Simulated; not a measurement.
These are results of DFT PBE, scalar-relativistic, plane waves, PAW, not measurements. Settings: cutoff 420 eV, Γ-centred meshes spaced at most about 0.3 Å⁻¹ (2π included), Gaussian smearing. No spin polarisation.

These are static total energies at zero pressure.

Compare these two cells of Ga2TeS5, each relaxed at this level.

A. Space group Cmcm (No. 63), orthorhombic, a = 5.120 Å, b = 12.291 Å, c = 12.063 Å. Around Ga lie 2 S at 2.37–2.38 Å and 4 S at 2.58 Å; around Te lie 2 S at 2.49 Å and 4 S at 2.73–2.85 Å; S on a site of symmetry m has 1 Ga at 2.37 Å, 1 Te at 2.49 Å and 1 Ga at 2.58 Å; around S on a second site of symmetry m lie 1 Ga at 2.38 Å, 2 Ga at 2.58 Å and 1 Te at 2.85 Å; S on a site of symmetry m2m has 2 Ga at 2.58 Å and 2 Te at 2.73 Å.

B. Space group P4/n (No. 85), tetragonal, a = 8.258 Å, c = 6.227 Å. Ga on its first site has 4 S at 2.32 Å; Ga on its second site has 4 S at 2.31 Å; Te is surrounded by 1 S at 2.22 Å and 4 S at 2.83 Å; S on a site of symmetry 1 is surrounded by 2 Ga at 2.31–2.32 Å and 1 Te at 2.83 Å; S on a site of symmetry 4 is surrounded by 1 Te at 2.22 Å.

**Question.** Which would you expect to be lower, and how large is the difference?

**Answer.** B is lower, by 141 meV/atom. A has space group Cmcm (No. 63), 23.7 Å³/atom and a gap of 0.59 eV on its mesh; B has space group P4/n (No. 85), 26.5 Å³/atom and a gap of 1.51 eV. Counting S atoms around Ga and Te (those within 1.25 times the shortest such distance or 1.15 times the sum of covalent radii, 1.27 where that leaves under three; a plus sign parts nearer from farther groups), A has Ga 6, Te 2+4 and B has Ga 4, Te 1+4. The lower one is the more open, so pressure narrows the difference. Both come from invented guesses. The lowest form computed isn't among them: it has space group P3m1 (No. 156), 25.1 Å³/atom and lies 17 meV/atom below the best shown.

These runs have no spin–orbit coupling, which can matter for Te. Kohn–Sham gaps at this level usually fall short of measured ones. The missing spin–orbit coupling can work the other way here. Cells relaxed within their symmetry can be saddle points. Some structure types and database cells were kept out of the candidates from the start, so a known form may be missing.
